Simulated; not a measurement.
Computed with an electronic-structure code, DFT PBE, scalar-relativistic, plane waves, PAW. Settings: cutoff 420 eV, Γ-centred meshes spaced at most about 0.3 Å⁻¹, and about 0.25 Å⁻¹ or finer for metals (2π included), Gaussian smearing. No spin polarisation.

Each guess is relaxed in cell and atoms at zero pressure, on a coarse mesh first where it starts far from rest and then on a converged one. The steps can't lower the symmetry of the start, but it can rise. Energies are static (0 K, no zero-point motion).

Two unrelaxed guesses for Bi2H6Rh:

Guess 1.

```yaml
crystal:
  lattice:
    - [2.72488, 0.00000, 0.00000]
    - [-1.36244, 2.35982, 0.00000]
    - [0.00000, 0.00000, 24.27166]
  atoms:
    - { symbol: Bi, position: [0.33333, 0.66667, 0.76912] }
    - { symbol: Bi, position: [0.33333, 0.66667, 0.23088] }
    - { symbol: H, position: [0.33333, 0.66667, 0.05501] }
    - { symbol: H, position: [0.66667, 0.33333, 0.71444] }
    - { symbol: H, position: [0.66667, 0.33333, 0.17617] }
    - { symbol: H, position: [0.66667, 0.33333, 0.82383] }
    - { symbol: H, position: [0.66667, 0.33333, 0.28556] }
    - { symbol: H, position: [0.33333, 0.66667, 0.94499] }
    - { symbol: Rh, position: [0.66667, 0.33333, 0.00000] }
```

Guess 2.

```yaml
crystal:
  lattice:
    - [0.00000, 3.67061, 3.67061]
    - [3.67061, 0.00000, 3.67061]
    - [3.67061, 3.67061, 0.00000]
  atoms:
    - { symbol: Bi, position: [0.75000, 0.75000, 0.75000] }
    - { symbol: Bi, position: [0.25000, 0.25000, 0.25000] }
    - { symbol: H, position: [0.74616, 0.74616, 0.25384] }
    - { symbol: H, position: [0.25384, 0.74616, 0.25384] }
    - { symbol: H, position: [0.74616, 0.25384, 0.25384] }
    - { symbol: H, position: [0.25384, 0.25384, 0.74616] }
    - { symbol: H, position: [0.74616, 0.25384, 0.74616] }
    - { symbol: H, position: [0.25384, 0.74616, 0.74616] }
    - { symbol: Rh, position: [0.00000, 0.00000, 0.00000] }
```

Question: Do they relax into the same structure? If not, which is lower?

Answer: No. Guess 2 ends lower, by 84 meV/atom. Guess 1: P-6m2 at 17.3 Å³/atom → P-6m2 at 17.1 Å³/atom; Guess 2: Fm-3m at 11.0 Å³/atom → Fm-3m at 11.9 Å³/atom. Counting H atoms around Bi and Rh (those within 1.25 times the shortest such distance or 1.15 times the sum of covalent radii, 1.27 where that leaves under three; a plus sign parts nearer from farther groups; the shortest distance is added where it exceeds 1.18 times the sum of covalent radii), the end of guess 1 has Bi 3+3, Rh 2+6 and the end of guess 2 has Bi 12 from 2.7 Å, Rh 6. End of guess 1. Conventional cell: a = 3.243 Å, c = 16.883 Å. Around Bi lie 3 H at 2.30 Å and 3 H at 2.81 Å; around H on its first site lie 1 H at 1.15 Å and 3 Rh at 1.96 Å; around Rh lie 2 H at 1.67 Å and 6 H at 1.96 Å; 2 more sites not described. End of guess 2. Conventional cell: a = 7.548 Å. Bi has 12 H at 2.67 Å; around H lie 1 Rh at 1.73 Å, 4 H at 2.44 Å and 4 Bi at 2.67 Å; around Rh lie 6 H at 1.73 Å.

Ends held by symmetry can be saddle points. Even the lowest of the cells shown lies +0.45 eV/atom against the elements. No dispersion correction is applied, so the spacing and binding between layers, chains or molecules are poorly described (P-6m2), and this can change margins and order among such cells. Spin–orbit coupling, which can matter for Bi, is left out. With hydrogen, zero-point motion can shift such differences by 10 meV/atom or more. Some structure types and database cells were kept out of the candidates from the start, so a known form may be missing.
